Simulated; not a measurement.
These are results of DFT PBE, scalar-relativistic, plane waves, PAW, not measurements. All cells share a 420 eV cutoff and Γ-centred k meshes spaced at most about 0.3 Å⁻¹ (about 0.25 or finer for metals, 2π included). Spin is collinear in cells that carry moments; the others ran without spin or lost their moments.

Each guess is relaxed in cell and atoms at zero pressure, on a coarse mesh first where it starts far from rest and then on a converged one. The steps can't lower the symmetry of the start, but it can rise. Energies are static (0 K, no zero-point motion).

Two unrelaxed guesses for Al₃VF:

Guess 1. (collinear spin from parallel moments)

```xyz
5
Lattice="3.7735 0.0000 0.0000 0.0000 3.7735 0.0000 0.0000 0.0000 4.7804" Properties=species:S:1:pos:R:3 pbc="T T T"
Al    0.0000    1.8868    2.3902
Al    1.8868    0.0000    2.3902
Al    1.8868    1.8868    0.5144
V     1.8868    1.8868    3.1790
F     0.0000    0.0000    0.0000
```

Guess 2. (collinear spin from parallel moments)

```xyz
5
Lattice="3.8828 0.0000 0.0000 0.0000 3.8828 0.0000 0.0000 0.0000 3.8828" Properties=species:S:1:pos:R:3 pbc="T T T"
Al    1.9414    0.0000    0.0000
Al    0.0000    1.9414    0.0000
Al    0.0000    0.0000    1.9414
V     0.0000    0.0000    0.0000
F     1.9414    1.9414    1.9414
```

Task: Which guess leads to the lower structure, and by how much?

Result: Guess 1 ends lower, by 0.41 eV/atom. Guess 1: P4mm at 13.6 Å³/atom → P4mm at 22.1 Å³/atom; Guess 2: Pm-3m at 11.7 Å³/atom → Pm-3m (antiperovskite type) at 24.5 Å³/atom. Counting Al or V atoms around F (for each partner element, those within 1.25 times its shortest distance or 1.15 times the sum of covalent radii, where it is the nearest in units of that sum or under 1.3; the shortest distance is added where it is long for a bond), the end of guess 1 has F 4 from 2.3 Å and the end of guess 2 has F 12 from 3.5 Å. End of guess 1. Conventional cell: a = 4.631 Å, c = 5.152 Å. Al on a site of symmetry 2mm has 2 F at 2.35 Å, 2 V at 2.54 Å and 2 Al at 2.75 Å; V has 6 Al at 2.52–2.63 Å; around F lie 4 Al at 2.35 Å; 1 more site not described. End of guess 2. Conventional cell: a = 4.969 Å. Around Al lie 2 V at 2.48 Å, 4 F at 3.51 Å and 8 Al at 3.51 Å; V is surrounded by 6 Al at 2.48 Å; F is surrounded by 12 Al at 3.51 Å (long contacts).

Ends held by symmetry can be saddle points. Neither end is the lowest form computed: that has space group Immm (No. 71) and lies 281 meV/atom below the better end. No Hubbard U is applied to the 3d shell of V. Another magnetic order may lie lower. Some candidate types were left out of the draw beforehand, so a known form may be missing.
